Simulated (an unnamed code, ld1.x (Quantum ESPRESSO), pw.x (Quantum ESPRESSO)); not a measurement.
niobium: does the PAW potential hold in the solid?

```json
{"Element": "Nb (Z = 41)", "Generator": "ld1.x (Quantum ESPRESSO) 7.5", "Type": "PAW", "Functional": "LDA (PW92)", "Relativity": "scalar-relativistic", "Frozen core": "[Ar] 3d10", "Valence charge": "13", "Reference configuration": "4s2 4p6 4d4 5s1 5p0", "Partial waves": "4s (bound): rcut 1.70, rcutus 2.20 bohr; 5s (bound): rcut 1.70, rcutus 2.20 bohr; 4p (bound): rcut 1.75, rcutus 1.90 bohr; 5p (bound, empty): rcut 1.75, rcutus 1.90 bohr; 4d (bound): rcut 1.40, rcutus 1.50 bohr; 4d channel at 2.65 Ry: rcut 1.40, rcutus 1.50 bohr", "Local potential": "all-electron potential smoothed inside 2.05 bohr (lloc = -2)", "Core correction": "Bessel-smoothed model core, default radius (core density twice the valence density)", "Augmentation charge": "PSQ, inside the norm-conserving radii"}
```

Atomic tests: cutoffs needed: 40 Ry and 55 Ry (the cutoffs (Ry, on a coarse ladder) from which the occupation-weighted sum of valence levels, in a spherical-Bessel basis at the reference potential, stays within 10 and 1 mRy of its value at 400 Ry); ghost test: no extra level below or beside the all-electron valence levels (s, p, d, f tested) (spherical-Bessel basis up to 400 Ry, 20 bohr box); largest excitation error: +2.7 meV (all-electron minus pseudo) for 4s2 4p6 4d3 5s1 5p1, out of 7 test configurations.

Crystal test: fcc Nb in pw.x 7.5, no spin, 14³ k-points, Fermi–Dirac smearing 0.01 Ry, cutoffs 70/560 Ry. The reference is all-electron LAPW (unnamed code) with the same functional, mesh and smearing; V0 and B0 come from Birch–Murnaghan fits to the pressures at five volumes. Errors are pseudo minus all-electron; Δ is the rms difference of the E(V) curves that follow from these fits, minima aligned, over ±6 % about the mean V0. Mesh and smearing are coarse, so the numbers serve the comparison and aren't converged zero-temperature values; the lattice is a test structure that the element need not adopt.

All-electron: a0 = 4.141 Å (V0 = 17.75 Å³/atom), B0 = 181.7 GPa.

**Question.** How far does the potential miss the all-electron equation of state?

**Answer.** mean pressure error (GPa): +1.22; a0 (Å): 4.150; a0 error (%): +0.21; B0 error (%): +0.6; Δ (meV/atom): 4.6.

```json
{"V (Å³/atom)": "16.812", "P all-electron (GPa)": "10.89", "P pseudo (GPa)": "12.40"}
{"V (Å³/atom)": "17.255", "P all-electron (GPa)": "5.41", "P pseudo (GPa)": "6.76"}
{"V (Å³/atom)": "17.697", "P all-electron (GPa)": "0.54", "P pseudo (GPa)": "1.74"}
{"V (Å³/atom)": "18.139", "P all-electron (GPa)": "-3.80", "P pseudo (GPa)": "-2.73"}
{"V (Å³/atom)": "18.582", "P all-electron (GPa)": "-7.66", "P pseudo (GPa)": "-6.70"}
```

**Question.** At the middle volume, how do free energy and pressure move when the wave cutoff is lowered (ecutrho held at 560 Ry)?

**Answer.**

| cutoff (Ry) | shift of F (meV/atom) | shift of P (GPa) |
| --- | --- | --- |
| 32 | +368.5 | -14.02 |
| 42 | +32.9 | -1.74 |
| 56 | +6.3 | +0.03 |

The run at the middle volume (104 k-points, 12 iterations) took about 34 s on one core of a shared host (Neoverse-V1, 32 threads, 126 GiB, load 17).
